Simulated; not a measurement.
## CaNi₂, settings compared

Input:

```yaml
crystal:
  lattice:
    - [1.938288, 3.357211, 0.0]
    - [-1.938288, 3.357211, 0.0]
    - [0.0, 0.0, 3.757357]
  atoms:
    - { symbol: Ca, position: [0.0, 0.0, 0.0] }
    - { symbol: Ni, position: [0.3333, 0.3334, 0.5] }
    - { symbol: Ni, position: [0.6666, 0.6667, 0.5] }
  symmetry: { tolerance: 0.0003 }
kpoints:
  mp_grid: { grid: [5, 5, 5], shift: [0, 0, 0] }
magnetization:
  spin_polarized: false
scf:
  occupations: { method: tetrahedron }
hamiltonian:
  pseudopotentials: { kind: paw }
  xc: pbe
basis:
  ecutwfc: 420
output:
  forces: true
  stress: true
  eigenvalues: true
relax:
  max_steps: 40
  cell: {}
```

Run with:

```bash
dft run input.yaml --threads 1 --pin off --max-ram 2560MiB --backend cpu --events-out ev --progress --plain --runs-dir out
```

Origin of the cell: a known structure type with other elements, at an estimated volume, so it need not be a known compound.

Output of this run (shortened):

```
Warning: relax: with tetrahedron occupations the Hellmann–Feynman forces and the energy need not agree along the walk (scf.occupations.method in the input reference, under Limitations); prefe […]
Warning: output.forces, output.stress, relax.cell or npt_langevin: where a Kohn–Sham band that disperses or a degenerate level is filled in part under the method tetrahedron, the forces or th […]
Warning: the atoms were moved onto the symmetric positions of the space group found under crystal.symmetry.tolerance 3.0e-4 (fractional; no operation is sought that the atoms, as they stand i […]
band count auto-derived: 29 (N_el = 46.0; filled up to band 23; 28 by the electrons, moments and atoms)
Pseudopotentials: kind: paw
Pseudopotential: Ca, paw, valence charge 10, recommended cutoff 420 eV (normal), Ca.paw
Pseudopotential: Ni, paw, valence charge 18, recommended cutoff 420 eV (normal), Ni.paw
Functional definition: PBE
  exchange = pbe_x(kappa = kappa, mu = beta*pi^2/3)
  correlation = pbe_c(beta = beta)
Crystal: 3 atoms, lattice volume = 48.900 Å³
Basis set: ecut = 420 eV, 937 PW (Γ), exchange–correlation on 54×54×54 points (8 copies of the dense FFT grid, shifted against one another)
[… 8 lines left out …]
Initial density: superposition of atomic densities (neutral atoms: chi_scale 0, normalization atom), corrected by the library's trained network
Functional: x = pbe(κ = 0.804, μ = 0.219515), c = pbe(β = 0.066725)
SCF iter   1: F=—  HF=-13496.384817 eV  Δρ=6.92e-3  dr2=4.99e-3
SCF iter   2: F=—  HF=-13496.383742 eV  Δρ=5.66e-3  dr2=7.79e-3  defer=24
SCF iter   3: F=—  HF=-13496.383409 eV  Δρ=4.90e-3  dr2=7.05e-3  defer=24
SCF iter   4: F=—  HF=-13496.382592 eV  Δρ=1.14e-3  dr2=3.56e-4  defer=24
SCF iter   5: F=—  HF=-13496.382609 eV  Δρ=2.37e-4  dr2=1.79e-5  defer=24
SCF iter   6: F=—  HF=-13496.382618 eV  Δρ=1.31e-4  dr2=8.45e-6  defer=24
SCF iter   7: F=—  HF=-13496.382635 eV  Δρ=6.89e-5  dr2=2.24e-6  defer=24
SCF iter   8: F=—  HF=-13496.382624 eV  Δρ=1.35e-5  dr2=4.97e-8  defer=24
SCF iter   9: F=—  HF=-13496.382623 eV  Δρ=1.11e-6  dr2=6.29e-10  defer=24
SCF iter  10: F=—  HF=-13496.382623 eV  Δρ=8.79e-7  dr2=2.92e-10  defer=24
SCF iter  11: F=-13496.382624 eV  HF=-13496.382624 eV  Δρ=2.18e-7  dr2=1.92e-11
relax step   1: F+E_penalty+E_count = -13496.382624 eV  Δ(F+E_penalty+E_count) = +0.000e0 eV  max|allowed force component| = 7.401e-17 eV/Å  Δτ_max = 0.0000 Å  P = +8.748 GPa  Ω = 48.900 Å³  (11 SCF iters, accepted)
relax step   2: F+E_penalty+E_count = -13496.518816 eV  Δ(F+E_penalty+E_count) = -1.362e-1 eV  max|allowed force component| = 9.252e-17 eV/Å  Δτ_max = 0.0000 Å  P = +2.380 GPa  Ω = 52.564 Å³ […]
relax step   3: F+E_penalty+E_count = -13496.537744 eV  Δ(F+E_penalty+E_count) = -1.893e-2 eV  max|allowed force component| = 4.626e-17 eV/Å  Δτ_max = 0.0000 Å  P = +0.155 GPa  Ω = 54.258 Å³ […]
relax step   4: F+E_penalty+E_count = -13496.538338 eV  Δ(F+E_penalty+E_count) = -5.936e-4 eV  max|allowed force component| = 2.776e-17 eV/Å  Δτ_max = 0.0000 Å  P = -0.034 GPa  Ω = 54.436 Å³ […]
relax step   5: F+E_penalty+E_count = -13496.538406 eV  Δ(F+E_penalty+E_count) = -6.892e-5 eV  max|allowed force component| = 1.850e-17 eV/Å  Δτ_max = 0.0000 Å  P = -0.015 GPa  Ω = 54.431 Å³ […]
relax step   6: F+E_penalty+E_count = -13496.541408 eV  Δ(F+E_penalty+E_count) = -3.001e-3 eV  max|allowed force component| = 5.243e-17 eV/Å  Δτ_max = 0.0000 Å  P = +0.124 GPa  Ω = 54.431 Å³  stress off target by 3.23e-1 GPa […]
relax step   7: F+E_penalty+E_count = -13496.541986 eV  Δ(F+E_penalty+E_count) = -5.787e-4 eV  max|allowed force component| = 3.084e-17 eV/Å  Δτ_max = 0.0000 Å  P = +0.022 GPa  Ω = 54.561 Å³ […]
relax step   8: F+E_penalty+E_count = -13496.542075 eV  Δ(F+E_penalty+E_count) = -8.871e-5 eV  max|allowed force component| = 3.392e-17 eV/Å  Δτ_max = 0.0000 Å  P = +0.003 GPa  Ω = 54.586 Å³ […]
relax step   9: F+E_penalty+E_count = -13496.542095 eV  Δ(F+E_penalty+E_count) = -1.964e-5 eV  max|allowed force component| = 5.243e-17 eV/Å  Δτ_max = 0.0000 Å  P = +0.001 GPa  Ω = 54.586 Å³  stress off target by 3.94e-3 GPa […]
SCF 9 converged in 6 iterations: F = -13496.542095 eV  dr2 = 8.88e-12
basis re-selected at this cell: Δ(F+E_penalty+E_count) = -1.964e-5 eV, ΔP = -0.002 GPa vs the last step (what re-selecting the basis moved, of the pressure what is left beyond the Pulay corre […]
SCF converged after 6 iterations
Stability not checked: this state was not tested for a lower state beside it, because cold or Methfessel-Paxton smearing, or corrected tetrahedra, fill the levels in a way that the test cannot read (fill_not_monotonic; […]
Free energy (F): -13496.542095 eV
Harris-Foulkes:  -13496.542095 eV  (|F-HF|=1.82e-12)
Internal energy: -13496.540608 eV  (E = F + TS)
E sigma→0 (E₀):  -13496.542095 eV
Entropy (-TS):   -0.001487 eV (-0.496 meV/atom)
Fermi energy:    10.409006 eV
--- Per-component energies (eV) ---
  E_band       = -926.647014
  E_kinetic    = 846.150239
  E_local      = -10127.370895  (includes V_loc(G=0)·N_el)
  E_nonlocal   = 1339.412324
  E_hartree    = 4264.455871
  E_xc         = -305.716512
  E_vxc        = -388.250851  (∫ρ·V_xc dr)
  E_paw        = -4123.172313  (= ΣΔE_a)
  E_vpaw       = -1125.500478  (= ΣTr[D̂ρ^β])
  E_aug_tail   = 0.000951  (compensation charges beyond the density's cutoff)
  E_ewald      = -5390.300275
  E_smearing   = -0.001487  (= −TS)
  Σ components = -13496.542095   (vs F -13496.542095, Δ=0.00e0)
--- Forces (eV/Å), atoms counted from 1 ---
  atom   1  Ca     0.000000     0.000000     0.000000
  atom   2  Ni     0.000000     0.000000     0.000000
  atom   3  Ni     0.000000    -0.000000     0.000000
  max |Σ_I F_I| component: 3.70e-17 eV/Å
--- Stress (GPa, compression-positive) ---
       -0.000595       0.000000       0.000000
        0.000000      -0.000595      -0.000000
        0.000000      -0.000000       0.003943
  P = ⅓ Tr σ = 0.0009 GPa (0.009 kbar)
--- Relaxed structure (7 steps of the walk, 7 accepted, 2 SCFs on fresh bases) ---
  F+E_penalty+E_count = -13496.542095 eV   max|allowed force component| = 5.243e-17 eV/Å   (the final SCF, on the basis selected at the relaxed cell)
  cell:  # Å, volume = 54.5865 Å³
    - [1.966031, 3.405266, 0.0]
    - [-1.966031, 3.405266, 0.0]
    - [0.0, 0.0, 4.076744]
  atoms:
    - { symbol: Ca, position: [-3.392e-17, -1.097e-17, 0.0] }
    - { symbol: Ni, position: [0.333333, 0.333333, 0.5] }
    - { symbol: Ni, position: [0.666667, 0.666667, 0.5] }
```

The same input was run again with these changes:

1. `relax.f_tol` default → 0.05; `relax.max_displacement` default → 0.05; `magnetization` { spin_polarized: false } → { spin_polarized: true } (starts: small); `kpoints.mp_grid.grid` [5, 5, 5] → [8, 8, 8]; typed moments: Ca1 0.2, Ni2 0.2, Ni3 0.2
2. `basis.xc_grid` default → 2
3. `accuracy` default → high; `scf.convergence.dr2_threshold` default → 1.0e-05; `scf.initial_density.chi_scale` default → 0.0
4. `crystal.symmetry` { tolerance: 0.0003 } → { detect: false }; `scf.algorithm` default → density_mixing

```csv
run,end,SCF iterations,volume (Å³/atom),max force component (eV/Å),moment (μB),ΔE(σ→0) (meV/atom)
base,converged,84,18.20,0.000,–,0
1,converged,98,18.20,0.000,0.06,3.95
2,converged,84,18.20,0.000,–,0.00
3,converged,41,18.20,0.000,–,0.00
4,converged,102,18.20,0.000,–,0.00
```

Energies are compared only where functional, datasets, charge and starting cell are the same.

Caveats of the base run: forces and stress under tetrahedra may miss the slope of the energy; no spin polarisation, so a magnetic state may lie lower; the k mesh is coarse if the cell is a metal; the relaxation held the start's symmetry, so the end may be a saddle point.

Run 1: a starting moment was lost.
Run 3: the SCF threshold is loose for forces.
Run 4: the displaced walk ended near the symmetry of the start; the program displaced the start to leave a saddle point.

Time of the base run: 16 s on 1 thread of Arm Neoverse V1 (shared host), peak memory 0.31 GiB, from the program's own first density.
